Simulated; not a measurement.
## ScTe (NiAs-type structure)

Level of theory: DFT, PBE with spin–orbit coupling, two-component spinors; plane waves to 420 eV with PAW datasets, 10×10×6 k-mesh, Gaussian smearing of 0.05 eV; PAW files: the program's generated set soft_2.

```
Sc Te
1.0
     4.15652    0.00000    0.00000
    -2.07826    3.59965    0.00000
     0.00000    0.00000    6.89638
Sc Te
2 2
Direct
  0.00000 0.00000 0.00000
  0.00000 0.00000 0.50000
  0.33333 0.66667 0.25000
  0.66667 0.33333 0.75000
```

The compound is reported in the structure type of the start.

The pressure at this geometry is 0.0 GPa.

**Question.** Which orbitals carry the states at the Fermi level, and how many states are there?

**Answer.** Within 0.1 eV of it: Sc 3d 94 % (shares among the projected shells). The density of states at the Fermi level is about 3.1 states/eV per cell, averaged over 0.3 eV.

Density of states (tetrahedra, averaged over 0.4 eV; states/eV per cell of 4 atoms; energy in eV from the Fermi level; projections on Löwdin-orthogonalised atomic orbitals, summed over sites):

```csv
E,total,Sc 3d,Te 5p,Sc 4s,Te 5s,Sc 3p
-5.65,3.58,0.38,2.59,0.51,0.05,0.01
-5.25,3.30,0.36,2.49,0.33,0.06,0.02
-4.85,1.52,0.19,1.14,0.12,0.05,0.01
-4.45,2.39,0.30,1.90,0.10,0.03,0.01
-4.05,3.77,0.58,2.97,0.11,0.02,0.01
-3.65,6.00,1.31,4.49,0.07,0.02,0.02
-3.25,5.55,1.35,4.07,0.03,0.01,0.01
-2.85,2.04,0.47,1.51,0.01,0.01,0.01
-2.45,0.82,0.20,0.60,0.00,0.00,0.00
-2.05,0.32,0.07,0.24,0.00,0.00,0.00
-1.65,0.08,0.01,0.07,0.00,0.00,0.00
-1.25,0.07,0.06,0.00,0.00,0.00,0.00
-0.85,1.21,1.07,0.05,0.01,0.00,0.00
-0.45,2.05,1.80,0.09,0.02,0.00,0.00
-0.05,2.95,2.56,0.09,0.06,0.01,0.00
0.35,4.76,4.17,0.15,0.14,0.02,0.00
0.75,5.98,5.28,0.30,0.08,0.04,0.00
1.15,8.00,7.13,0.28,0.25,0.08,0.00
```

A formal count (Sc³⁺, Te²⁻) leaves 1 electron a formula unit beyond the anions' closed shells. It goes into the bands above the anion p states, which fits the metal found.

Wall times with 4 atoms in the input: PBE single point, 33 s; PBE single point with spin-orbit coupling, 48 s. They ran on 2 threads of Arm Neoverse V2. Launch command: `dft run input.yaml --threads 2 --pin off --max-ram 2662MiB --backend cpu --events-out ev --progress --plain --runs-dir out`. This isn't a like-for-like benchmark. The hosts were shared, so the times are rough. The program was a development build.
